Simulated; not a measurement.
All numbers below come from DFT PBE, scalar-relativistic, plane waves, PAW. Cutoff 420 eV, Γ-centred meshes of about 0.25 Å⁻¹ or finer for metals and 0.3 Å⁻¹ for insulators (2π included), Gaussian smearing. No spin polarisation.

These are static total energies at zero pressure.

Compare these two cells of Ta₂B₂C₃, each relaxed at this level.

1.

```yaml
crystal:
  lattice:
    - [4.16100, -1.42845, 0.00000]
    - [4.16100, 1.42845, 0.00000]
    - [-1.12261, 0.00000, 5.62641]
  atoms:
    - { symbol: Ta, position: [0.63157, 0.63157, 0.28540] }
    - { symbol: Ta, position: [0.36843, 0.36843, 0.71460] }
    - { symbol: B, position: [0.89824, 0.89824, 0.20501] }
    - { symbol: B, position: [0.10176, 0.10176, 0.79499] }
    - { symbol: C, position: [0.00000, 0.00000, 0.00000] }
    - { symbol: C, position: [0.35283, 0.35283, 0.31924] }
    - { symbol: C, position: [0.64717, 0.64717, 0.68076] }
```

2.

```yaml
crystal:
  lattice:
    - [2.87791, 0.00000, 0.00000]
    - [-1.43896, 2.49234, 0.00000]
    - [0.00000, 0.00000, 10.83703]
  atoms:
    - { symbol: Ta, position: [0.33333, 0.66667, 0.12986] }
    - { symbol: Ta, position: [0.66667, 0.33333, 0.87014] }
    - { symbol: B, position: [0.00000, 0.00000, 0.30359] }
    - { symbol: B, position: [0.00000, 0.00000, 0.69641] }
    - { symbol: C, position: [0.33333, 0.66667, 0.70188] }
    - { symbol: C, position: [0.66667, 0.33333, 0.29812] }
    - { symbol: C, position: [0.00000, 0.00000, 0.00000] }
```

Problem. Which form is favoured at zero pressure, and by what margin per atom?

Solution. Cell 2 is lower, by 108 meV/atom. Cell 1 has space group C2/m (No. 12), 9.6 Å³/atom and no gap on its mesh; cell 2 has space group P-3m1 (No. 164), 11.1 Å³/atom and no gap. Counting C atoms around B and Ta (those within 1.25 times the shortest such distance or 1.15 times the sum of covalent radii, 1.27 where that leaves under three; a plus sign parts nearer from farther groups), cell 1 has Ta 6, B 3 and cell 2 has Ta 3+3, B 3. In cell 1, around Ta lie 6 C at 2.25–2.37 Å, 3 B at 2.35–2.38 Å and 2 Ta at 2.86 Å; around B lie 3 C at 1.58–1.65 Å and 3 Ta at 2.35–2.38 Å; C on a site of symmetry 2/m is surrounded by 2 B at 1.58 Å and 4 Ta at 2.28 Å; 1 more site not described. In cell 2, Ta has 3 C at 2.18 Å, 3 C at 2.47 Å, 3 B at 2.51 Å and 6 Ta at 2.88 Å; B has 3 C at 1.66 Å and 3 Ta at 2.51 Å; C on a site of symmetry 3m has 3 B at 1.66 Å and 3 Ta at 2.47 Å; 1 more site not described. Both come from trial cells of a structure search.

These runs have no spin–orbit coupling, which can matter for Ta. With atoms moved at random, cell 2 came back. Cell 1 had no clear such test and can be a saddle point.

Wall times, where recorded: PBE cell relaxation (2 runs, 7 atoms), 24 s to 3.8 min each on one thread; PBE phonon run, 8.3 min on 3 threads. They ran on Arm Neoverse V1. Launch command of the longest: `dft run input.yaml --threads 3 --pin off --max-ram 7680MiB --backend cpu --events-out ev --progress --plain --runs-dir out`. Each time covers all that its run computed. The hosts were shared, so the times are rough. The program was a development build.
